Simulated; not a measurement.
**Rb, beta-Sn type: geometry optimisation**

Theory: DFT, revPBE, plane waves (420 eV) with PAW, scalar-relativistic. The PAW files were generated under PBE, with cores re-solved for the functional.

k-point mesh 8×8×5, Fermi-Dirac smearing 0.1 eV, no spin polarisation. Cell and atoms relax.

Starting structure:

```yaml
crystal:
  lattice:
    - [-4.3752418631, 4.3752418631, 2.3888820573]
    - [4.3752418631, -4.3752418631, 2.3888820573]
    - [4.3752418631, 4.3752418631, -2.3888820573]
  atoms:
    - { symbol: Rb, position: [0.0, 0.0, 0.0] }
    - { symbol: Rb, position: [0.75, 0.25, 0.5] }
hamiltonian:
  xc: revpbe
  pseudopotentials:
    kind: paw
    paw:
      Rb: "pseudopotentials/Rb.paw"
basis:
  ecutwfc: 420
  fft_grid_basis: typed
kpoints:
  mp_grid: { grid: [8, 8, 5], shift: [0, 0, 0] }
magnetization:
  spin_polarized: false
scf:
  occupations: { method: fermi_dirac, width: 0.1 }
relax:
  max_steps: 60
  f_tol: 0.01
  cell: {}
```

Q: What cell does the relaxation end in?

A: C2/c with a = 5.036 Å, b = 9.276 Å, c = 8.892 Å, β = 103.92°; 100.80 Å³ per atom against 91.46 at the start (10.2 %).

The cell has left the beta-Sn structure type; it ends in C2/c.

Q: How much energy does the relaxation gain?

A: 63.0 meV per atom.

Path of the relaxation (the plane waves are chosen anew near the end, which can shift the energy a little):

```json
{"step": "0", "E − E(final) (meV/atom)": "62.98", "V (Å³/atom)": "91.460", "P (GPa)": "0.33", "max force (eV/Å)": "0.000"}
{"step": "1", "E − E(final) (meV/atom)": "60.65", "V (Å³/atom)": "92.650", "P (GPa)": "0.29", "max force (eV/Å)": "0.000"}
{"step": "2", "E − E(final) (meV/atom)": "51.37", "V (Å³/atom)": "102.184", "P (GPa)": "0.04", "max force (eV/Å)": "0.000"}
{"step": "3", "E − E(final) (meV/atom)": "50.99", "V (Å³/atom)": "103.821", "P (GPa)": "0.00", "max force (eV/Å)": "0.000"}
{"step": "4", "E − E(final) (meV/atom)": "50.72", "V (Å³/atom)": "105.244", "P (GPa)": "-0.02", "max force (eV/Å)": "0.000"}
{"step": "5", "E − E(final) (meV/atom)": "49.73", "V (Å³/atom)": "108.309", "P (GPa)": "-0.08", "max force (eV/Å)": "0.000"}
{"step": "6", "E − E(final) (meV/atom)": "47.99", "V (Å³/atom)": "110.697", "P (GPa)": "-0.12", "max force (eV/Å)": "0.000"}
{"step": "7", "E − E(final) (meV/atom)": "44.96", "V (Å³/atom)": "112.388", "P (GPa)": "-0.15", "max force (eV/Å)": "0.000"}
{"step": "8", "E − E(final) (meV/atom)": "40.18", "V (Å³/atom)": "113.335", "P (GPa)": "-0.18", "max force (eV/Å)": "0.000"}
{"step": "9", "E − E(final) (meV/atom)": "34.16", "V (Å³/atom)": "113.549", "P (GPa)": "-0.20", "max force (eV/Å)": "0.000"}
{"step": "10", "E − E(final) (meV/atom)": "21.08", "V (Å³/atom)": "108.857", "P (GPa)": "-0.16", "max force (eV/Å)": "0.000"}
{"step": "11", "E − E(final) (meV/atom)": "9.87", "V (Å³/atom)": "102.843", "P (GPa)": "-0.07", "max force (eV/Å)": "0.000"}
{"step": "12", "E − E(final) (meV/atom)": "3.73", "V (Å³/atom)": "98.562", "P (GPa)": "0.01", "max force (eV/Å)": "0.000"}
{"step": "13", "E − E(final) (meV/atom)": "3.04", "V (Å³/atom)": "97.671", "P (GPa)": "0.03", "max force (eV/Å)": "0.000"}
{"step": "14", "E − E(final) (meV/atom)": "2.62", "V (Å³/atom)": "98.488", "P (GPa)": "0.01", "max force (eV/Å)": "0.000"}
{"step": "15", "E − E(final) (meV/atom)": "2.59", "V (Å³/atom)": "98.867", "P (GPa)": "0.00", "max force (eV/Å)": "0.000"}
{"step": "16", "E − E(final) (meV/atom)": "0.71", "V (Å³/atom)": "98.867", "P (GPa)": "0.03", "max force (eV/Å)": "0.000"}
{"step": "17", "E − E(final) (meV/atom)": "0.39", "V (Å³/atom)": "99.447", "P (GPa)": "0.02", "max force (eV/Å)": "0.001"}
{"step": "18", "E − E(final) (meV/atom)": "0.06", "V (Å³/atom)": "100.567", "P (GPa)": "-0.01", "max force (eV/Å)": "0.002"}
{"step": "19", "E − E(final) (meV/atom)": "0.00", "V (Å³/atom)": "100.796", "P (GPa)": "-0.01", "max force (eV/Å)": "0.002"}
{"step": "20", "E − E(final) (meV/atom)": "0.00", "V (Å³/atom)": "100.796", "P (GPa)": "-0.01", "max force (eV/Å)": "0.002"}
```

The k-point mesh keeps fewer symmetry operations than the starting structure has, so the cell can leave it.

Timing: the revPBE relaxation behind this (2 atoms in its input) needed 1.9 min (wall time) on 2 threads (processor not recorded). The program was a development build.
